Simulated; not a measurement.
## K3Ge on several prototypes: a ranking of structure types by relaxed energy

Computed with the program's Python interface.

`k3ge_prototypes.py`
```python
from dataclasses import dataclass
import warnings

import dft as az
import numpy as np
import pandas as pd
import spglib


@dataclass
class RunConfig:
    xc: str = "PBEsol"
    kspacing: float = 0.3
    smearing: str = "cold"
    width_ev: float = 0.1


opts = RunConfig()


def cu3au(first, second, a):
    return (
        az.Lattice.cubic(a)
        .space_group(221)
        .atom(first, (0, 0, 0))
        .atom(second, (0, 0.5, 0.5))
    )


def reo3(first, second, a):
    return (
        az.Lattice.cubic(a)
        .space_group(221)
        .atom(first, (0, 0, 0))
        .atom(second, (0.5, 0, 0))
    )


def fe3al(A, B, a):
    return (
        az.Lattice.fcc(a)
        .space_group(225)
        .atom(A, (0, 0, 0))
        .atom(B, (0.5, 0.5, 0.5))
        .atom(B, (0.25, 0.25, 0.25))
        .primitive()
    )


def run_phase(name, crystal):
    calc = (
        crystal.calculation()
        .basis(18 * az.Ha)
        .functional(opts.xc)
        .kpoints(spacing=opts.kspacing)
        .occupations(opts.smearing, width=opts.width_ev)
        .stress()
        .band_table()
    )
    calc = calc.relax(force_tolerance=0.01, max_steps=40, cell=True)
    return calc.run(threads=1)

def relaxed_twice(name, crystal):
    # the second pass draws mesh and plane waves anew for the relaxed cell
    first = run_phase(name, crystal)
    again = az.Crystal(lattice=az.Lattice.of(first.lattice.cell_ang))
    for site in first.report["lattice"]["sites"]:
        again = again.atom(site["symbol"], site["position_frac"])
    return run_phase(name, again)


def volume_per_atom(outcome):
    return abs(np.linalg.det(outcome.lattice.cell_ang)) / len(outcome.lattice.sites)


def space_group(outcome):
    sites = outcome.report["lattice"]["sites"]
    kinds = sorted({site["symbol"] for site in sites})
    cell = (outcome.lattice.cell_ang, [site["position_frac"] for site in sites], [kinds.index(site["symbol"]) for site in sites])
    return spglib.get_spacegroup(cell, symprec=0.01)


def main() -> None:
    warnings.simplefilter("ignore", az.DeckWarning)

    phases = {}
    phases["Cu3Au"] = cu3au("Ge", "K", 5.43)
    phases["ReO3"] = reo3("Ge", "K", 5.93)
    phases["Fe3Al"] = fe3al("Ge", "K", 8.62)

    done = {}
    for name, crystal in phases.items():
        try:
            done[name] = relaxed_twice(name, crystal)
        except az.NonConvergedError as error:
            print(name, "did not converge:", str(error)[:120])

    energy = {name: o.report["energy_sigma0_ev"] / len(o.lattice.sites) for name, o in done.items()}
    lowest = min(energy.values())
    rows = [(name, len(o.lattice.sites), 1000 * (energy[name] - lowest), volume_per_atom(o), space_group(o)) for name, o in done.items()]
    rows.sort(key=lambda row: row[2])
    print(pd.DataFrame(rows, columns=["phase", "atoms", "dE (meV/atom)", "V (A^3/atom)", "space group"]).round(4).to_string(index=False))
    print("lowest in energy:", rows[0][0])


if __name__ == "__main__":
    main()
```

```console
$ python k3ge_prototypes.py
phase  atoms  dE (meV/atom)  V (A^3/atom) space group
Fe3Al      4         0.0000       37.4732 Fm-3m (225)
 ReO3      4        51.3460       69.9169 Pm-3m (221)
Cu3Au      4        58.7118       38.9522 Pm-3m (221)
lowest in energy: Fe3Al
```

For the metals among these phases the mesh is modest: differences between phases can be off by up to 40 meV an atom. The cells are built on prototypes, so most aren't the phase found in nature. Rows bear the name of their start, and a relaxation keeps or raises the symmetry. Differences under about 40 meV an atom lie within the error of mesh and functional. The whole script took 86 s on 1 thread of Arm Neoverse V1, on a shared host, peak memory 0.63 GiB.

(Lines on the test bed's own set-up are left out of the output.)
